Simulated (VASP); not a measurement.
Wanted: the native input for a VASP 6.6.1 run.

| Property | Result |
| --- | --- |
| Task | single point |
| Functional | r2SCAN |
| Potentials or basis | VASP PAW PBE potentials, release 64 (Si, Rh_pv) |
| Cutoff | 520 eV |
| k mesh | 4 × 6 × 3 |
| Occupations | fermi-dirac, width 0.1 eV |
| Spin | no spin polarisation |
| Dipole correction | no |
| Further INCAR settings | ALGO = Normal; EDIFF = 1e-07; NBANDS = 48 |

The system is SiRh.

```xyz
8
Lattice="5.4379 0.0000 0.0000 0.0000 3.1416 0.0000 0.0000 0.0000 6.1375" Properties=species:S:1:pos:R:3 pbc="T T T"
Si    1.0332    0.7854    3.4984
Si    1.6858    2.3562    0.4296
Si    3.7522    0.7854    5.7079
Si    4.4047    2.3562    2.6391
Rh    0.0272    0.7854    1.2275
Rh    2.6918    2.3562    4.2962
Rh    2.7462    0.7854    1.8412
Rh    5.4107    2.3562    4.9100
```

The cell was built by a generator and needn't be a form met in nature.

These files were run (other wordings do the same):

POSCAR

```
SiRh
1.0
    5.4379360000      0.0000000000      0.0000000000
    0.0000000000      3.1416360000      0.0000000000
    0.0000000000      0.0000000000      6.1374910000
Si Rh
4 4
Direct
    0.1900000000      0.2500000000      0.5700000000
    0.3100000000      0.7500000000      0.0700000000
    0.6900000000      0.2500000000      0.9300000000
    0.8100000000      0.7500000000      0.4300000000
    0.0050000000      0.2500000000      0.2000000000
    0.4950000000      0.7500000000      0.7000000000
    0.5050000000      0.2500000000      0.3000000000
    0.9950000000      0.7500000000      0.8000000000
```

INCAR.step1

```
SYSTEM = SiRh
PREC = Accurate
ENCUT = 520
ISMEAR = -1
SIGMA = 0.1
LREAL = .False.
LASPH = .True.
NELM = 60
NBANDS = 48
GGA = PE
ALGO = Normal
EDIFF = 1E-4
LWAVE = .True.
LCHARG = .False.
```

INCAR.step2

```
SYSTEM = SiRh
PREC = Accurate
ENCUT = 520
EDIFF = 1E-7
ISMEAR = -1
SIGMA = 0.1
LREAL = .False.
LASPH = .True.
NELM = 60
ALGO = Normal
ISIF = 2
LWAVE = .False.
LCHARG = .False.
METAGGA = R2SCAN
LMIXTAU = .True.
NBANDS = 48
ISTART = 1
```

KPOINTS

```
Automatic mesh
0
Gamma
  4 6 3
  0 0 0
```

Potentials or basis: VASP PAW PBE potentials, release 64 (Si, Rh_pv).

Run with:

```sh
$ cat potpaw_PBE.64/Si/POTCAR potpaw_PBE.64/Rh_pv/POTCAR > POTCAR
$ cp INCAR.step1 INCAR
$ mpirun -np 1 vasp_std > vasp.out
$ cp INCAR.step2 INCAR
$ mpirun -np 1 vasp_std > vasp.out
```

Results of the run:

```
Pressure               : 14.1 GPa
Largest force          : 0.933 eV/Å
Band gap on the k mesh : none (metal or under the smearing width)
```

Caveat: the PAW data sets were made with another functional, which shifts forces and pressure a little.

It took 16 min on 1 thread of AMD EPYC 7571, on a shared host, peak memory 0.23 GiB.
